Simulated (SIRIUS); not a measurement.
Runs of SIRIUS 7.12.0 on AgAu. The structure is tetragonal, space group P4/mmm (No. 123). Conventional cell: a = 3.057 Å, b = 3.057 Å, c = 4.295 Å, α = 90.00°, β = 90.00°, γ = 90.00°. Ag (site symmetry 4/mmm) has 8 Au at 3.05 Å and 4 Ag at 3.06 Å as nearest neighbours. Around Au (site symmetry 4/mmm) lie 8 Ag at 3.05 Å and 4 Au at 3.06 Å. The cell was built by a generator and needn't be a form met in nature.

```csv
level,gap on the mesh (eV),pressure (GPa)
AM05,none,(b)
LDA,none,-19.2
RPBE,none,-6.4
BLYP,none,(a)
PBEsol,none,-15.7
```

Alike in all rows: task single point; potentials or basis PseudoDojo 0.4.1 PBE standard (scalar relativistic); no spin polarisation; cell as given; k mesh 5 × 5 × 3; cutoff (eV) 1127; smearing fermi-dirac 0.05 eV; the mesh is coarse, so values aren't converged.

Task: Fill in the values left out.

Result: (a) -3.2; (b) -15.3.

Caveats: all runs use coarse meshes; the potentials were made for another functional, which shifts forces and pressure.

A k mesh can miss the band edges, and the runs leave out spin-orbit coupling on Ag, Au.

A gap of «none» marks a metal or a gap under the smearing width.

Runs at the PBE level aren't shown here.

Wall times with 2 atoms in the input: BLYP single point, 34 s; AM05 single point, 37 s; PBEsol single point, 40 s; RPBE single point, 42 s; LDA single point, 48 s. They ran on one thread of AMD EPYC 7571. The times give a sense of scale, and aren't a controlled comparison. The hosts were shared with other jobs, which can slow a run.
